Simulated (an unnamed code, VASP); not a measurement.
## BP in two plane-wave programs

Aim: how closely do two programs agree when they are given the same cell, functional and k mesh? The cell is taken from a series of runs on this material, whose earlier steps may have relaxed, scaled, displaced or heated it; both programs get it as it stands.

Main program and level: unnamed code; plane waves, with VASP 6.6.1 beside it; HSE06.

### 1. Set-up

Symmetry: I-4m2, No. 119, tetragonal system. The conventional cell has a = 3.100 Å, b = 3.100 Å, c = 4.583 Å, α = 90.00°, β = 90.00°, γ = 90.00°. P has 4 B at 1.93 Å nearest. Nearest to B lie 4 P at 1.93 Å. Farther neighbours are not listed.

### 2. VASP: single point, HSE06

A single point takes one fixed geometry, so differences don't come from the geometry; what else differs is listed under the comparison.

Lines of VASP's logs that name or quote its potential files are left out.

The run reads the wave functions of an earlier VASP run, which isn't shown here.

INCAR reads:

```
SYSTEM = BP
PREC = Accurate
ENCUT = 420
EDIFF = 1E-06
NELM = 100
ISMEAR = -1
SIGMA = 0.02
LREAL = .FALSE.
ALGO = Normal
LHFCALC = .TRUE.
AEXX = 0.25
GGA = PE
HFSCREEN = 0.208
LASPH = .TRUE.
NBANDS = 14
PRECFOCK = Fast
LORBIT = 11
LWAVE = .FALSE.
LCHARG = .FALSE.
KPAR = 8
ISIF = 2
```

POSCAR reads:

```
BP
1.0
    3.1002111800      0.0000000000      0.0000000000
    0.0000000000      3.1002111800      0.0000000000
    0.0000000000      0.0000000000      4.5833041081
P B
2 2
Direct
    0.5000000000      0.0000000000      0.7500000000
    0.0000000000      0.5000000000      0.2500000000
    0.0000000000      0.0000000000      0.0000000000
    0.5000000000      0.5000000000      0.5000000000
```

KPOINTS reads:

```
Automatic mesh
0
Gamma
6 6 4
0 0 0
```

PAW data sets: P and B (PBE family, release 64).

The run is started by

```bash
$ mpirun -np 8 vasp_std
```

Numbers of over 12 decimals in the logs are rounded to 6 here.

Log:

```text
[banner, memory and clock lines left out]
running    8 mpi-ranks, on    1 nodes
 distrk:  each k-point on    1 cores,    8 groups
 distr:  one band on    1 cores,    1 groups

 POSCAR found type information on POSCAR P B
 POSCAR found :  2 types and       4 ions
|                                                                             |
|           W    W    AA    RRRRR   N    N  II  N    N   GGGG   !!!           |
|           W    W   A  A   R    R  NN   N  II  NN   N  G    G  !!!           |
|           W    W  A    A  R    R  N N  N  II  N N  N  G       !!!           |
|           W WW W  AAAAAA  RRRRR   N  N N  II  N  N N  G  GGG   !            |
|           WW  WW  A    A  R   R   N   NN  II  N   NN  G    G                |
|           W    W  A    A  R    R  N    N  II  N    N   GGGG   !!!           |
|                                                                             |
|     For optimal performance we recommend to set                             |
|       NCORE = 2 up to number-of-cores-per-socket                            |
|     NCORE specifies how many cores store one orbital (NPAR=cpu/NCORE).      |
|     This setting can greatly improve the performance of VASP for DFT.       |
|     The default, NCORE=1 might be grossly inefficient on modern             |
|     multi-core architectures or massively parallel machines. Do your        |
|     Unfortunately you need to use the default for GW and RPA                |
|     calculations (for HF NCORE is supported but not extensively tested      |
|     yet).                                                                   |
|                                                                             |

 LDA part: xc-table for (Slater+PW92), standard interpolation
 found WAVECAR, reading the header
 POSCAR, INCAR and KPOINTS ok, starting setup
 FFT: planning ... GRIDC
 FFT: planning ... GRID_SOFT
 FFT: planning ... GRID
 reading WAVECAR
 the WAVECAR file was read successfully
 initial charge from wavefunction
 entering main loop
       N       E                     dE             d eps       ncg     rms          rms(c)
DAV:   1    -0.295498557590E+02   -0.29550E+02   -0.38748E-01   912   0.488E+00    0.228E+00
DAV:   2    -0.295538002224E+02   -0.39445E-02   -0.14079E-02  1032   0.803E-01    0.156E+00
DAV:   3    -0.295532398170E+02    0.56041E-03   -0.29136E-04  1032   0.142E-01    0.900E-01
DAV:   4    -0.295530065923E+02    0.23322E-03   -0.64251E-05   984   0.670E-02    0.506E-01
DAV:   5    -0.295529254030E+02    0.81189E-04   -0.21703E-05   972   0.383E-02    0.283E-01
DAV:   6    -0.295528982607E+02    0.27142E-04   -0.73686E-06  1026   0.221E-02    0.158E-01
DAV:   7    -0.295528891493E+02    0.91114E-05   -0.23931E-06   782   0.129E-02    0.891E-02
DAV:   8    -0.295528860878E+02    0.30615E-05   -0.95369E-07   534   0.782E-03    0.497E-02
DAV:   9    -0.295528850731E+02    0.10147E-05   -0.33809E-07   546   0.450E-03    0.274E-02
DAV:  10    -0.295528847440E+02    0.32916E-06   -0.11474E-07   498   0.263E-03
   1 F= -.29552885E+02 E0= -.29552885E+02  d E =-.146870E-10
```

From OUTCAR (step 2):

```text
ion  position               nearest neighbor table
   1  0.500  0.000  0.750-   3 1.93   4 1.93   4 1.93   3 1.93
   2  0.000  0.500  0.250-   3 1.93   4 1.93   3 1.93   4 1.93
   3  0.000  0.000  0.000-   1 1.93   2 1.93   2 1.93   1 1.93
   4  0.500  0.500  0.500-   1 1.93   2 1.93   1 1.93   2 1.93

  LATTYP: Found a simple tetragonal cell.
 ALAT       =     3.1002111800
 C/A-ratio  =     1.4783844848

 Subroutine GETGRP returns: Found  8 space group operations
 (whereof  8 operations were pure point group operations)

The static configuration has the point symmetry D_2d.

 Found     30 irreducible k-points:

   k-points           NKPTS =     30   k-points in BZ     NKDIM =    144   number of bands    NBANDS=     14

   dimension x,y,z NGX =    24 NGY =   24 NGZ =   32
   dimension x,y,z NGXF=    48 NGYF=   48 NGZF=   64

   ENCUT  =  420.0 eV  30.87 Ry    5.56 a.u.   5.18  5.18  7.66*2*pi/ulx,y,z

   NELECT =      16.0000    total number of electrons

 k-points in reciprocal lattice and weights: Automatic mesh
   0.00000000  0.00000000  0.00000000       0.007
   0.16666667  0.00000000  0.00000000       0.028
   0.33333333  0.00000000  0.00000000       0.028
   0.50000000  0.00000000  0.00000000       0.014
   0.16666667  0.16666667  0.00000000       0.028
   0.33333333  0.16666667  0.00000000       0.056
   0.50000000  0.16666667  0.00000000       0.028
   0.33333333  0.33333333  0.00000000       0.028
   0.50000000  0.33333333  0.00000000       0.028
[...]
0.50000000  0.33333333  0.50000000       0.028
   0.50000000  0.50000000  0.50000000       0.007

  exchange ACFDT corr.  =         0.00000000  see jH, gK, PRB 81, 115126

 average (electrostatic) potential at core
       1 -77.1146       2 -77.1145       3 -20.8970       4 -20.8970

 E-fermi :   8.2978

 k-point     1 :       0.0000    0.0000    0.0000
  band No.  band energies     occupation
    ...
      4       3.3131      2.00000
      5       3.3131      2.00000
      6       7.3926      2.00000
      7       7.8874      2.00000
      8       7.8874      2.00000
      9      10.0085      0.00000
     10      10.5374      0.00000
     11      12.0849      0.00000
     12      12.0849      0.00000
     13      12.3317      0.00000
    ...

 k-point     2 :       0.1667    0.0000    0.0000
  band No.  band energies     occupation
    ...
      4       1.4940      2.00000
      5       3.6411      2.00000
      6       5.8141      2.00000
      7       6.1056      2.00000
      8       7.7347      2.00000
      9      10.5735      0.00000
     10      12.4803      0.00000
     11      12.6377      0.00000
     12      13.1210      0.00000
     13      13.6457      0.00000
    ...

 k-point     3 :       0.3333    0.0000    0.0000
  band No.  band energies     occupation
    ...
      4       0.2039      2.00000
      5       2.7377      2.00000
      6       3.6625      2.00000
      7       4.5671      2.00000
      8       7.0849      2.00000
      9      11.5759      0.00000
     10      13.6558      0.00000
     11      13.7019      0.00000
     12      14.6496      0.00000
     13      17.5913      0.00000
    ...

  Total        3.7709857      3.7709857     -0.2125197      0.0000000      0.0000000      0.0000000
  in kB      137.1526593    137.1526593     -7.7294485      0.0000000      0.0000000      0.0000000
  external PRESSURE =      88.8586234 kB  Pullay stress =       0.0000000 kB

  energy-cutoff  :      420.00
  volume of cell :       44.05
      direct lattice vectors                 reciprocal lattice vectors
     3.100211180  0.000000000  0.000000000     0.322558672  0.000000000  0.000000000
     0.000000000  3.100211180  0.000000000     0.000000000  0.322558672  0.000000000
     0.000000000  0.000000000  4.583304108     0.000000000  0.000000000  0.218183209

 POSITION                                       TOTAL-FORCE (eV/Angst)
 -----------------------------------------------------------------------------------
      1.55011      0.00000      3.43748         0.000000      0.000000      0.000000
      0.00000      1.55011      1.14583         0.000000      0.000000      0.000000
      0.00000      0.00000      0.00000        -0.000000      0.000000      0.000000
      1.55011      1.55011      2.29165        -0.000000     -0.000000      0.000000
 -----------------------------------------------------------------------------------
    total drift:                                0.000012     -0.000001      0.000009

  FREE ENERGIE OF THE ION-ELECTRON SYSTEM (eV)
  ---------------------------------------------------
  free  energy   TOTEN  =       -29.5528847440 eV

  energy  without entropy=      -29.5528847439  energy(sigma->0) =      -29.55288474

 total charge
# of ion       s       p       d       tot
------------------------------------------
    1        0.992   1.629   0.000   2.621
    2        0.992   1.629   0.000   2.621
    3        0.683   1.347   0.000   2.030
    4        0.683   1.347   0.000   2.030
--------------------------------------------------
tot          3.350   5.951   0.000   9.301

[... 3 further parts left out ...]
```

The run ends at a pressure of 8.89 GPa.

(Continued in part 2 of 2.)

[Lines on the potential files, build, host, timing and source positions are cut from VASP's logs without a mark.]

[Logs are printed without paths, hosts, clocks, repeated set-up lines and the standing remarks that a program may print on its own settings, such as how far it seeks lower states.]

[Hosts, paths, dates, database ids (printed as entryN), source tags and the programs' standing remarks are cut or masked in the printed files.]

[VASP runs that did not converge can be left out without a line of their own.]
